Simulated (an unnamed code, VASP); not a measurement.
## CsH in VASP and in the unnamed code

```
Cs H
1.0
     5.33937    0.00000    0.00000
    -2.66968    4.62403    0.00000
     0.00000    0.00000    6.35158
Cs H
2 2
Direct
  0.33333 0.66667 0.25000
  0.66667 0.33333 0.75000
  0.66667 0.33333 0.25000
  0.33333 0.66667 0.75000
```

Alike in both runs: task single point; functional PBE; k mesh 6 × 6 × 4; non-collinear spin, spin-orbit coupling.

|  | VASP | unnamed code |
| --- | --- | --- |
| version | VASP 6.6.1 | unnamed code |
| potentials or method | VASP PAW PBE potentials, release 64 (Cs_sv, H) | plane waves, PAW |
| plane-wave cutoff (eV) | 520 | 420 |
| occupations | gaussian, width 0.01 eV | fixed |
| valence electrons in the cell | 20 | 20 |

VASP gave:

| Quantity | Value |
| --- | --- |
| gap on the k mesh at the Fermi level (eV) | 2.92 |
| pressure (GPa) | 0.1 |
| largest component of the traceless stress (GPa) | 0.09 |
| net moment per atom (μB) | 0.00 |

Which values does the unnamed code return?

gap on the k mesh at the Fermi level (eV): 2.92; pressure (GPa): 0.1; largest component of the traceless stress (GPa): 0.07; net moment per atom (μB): 0.00.
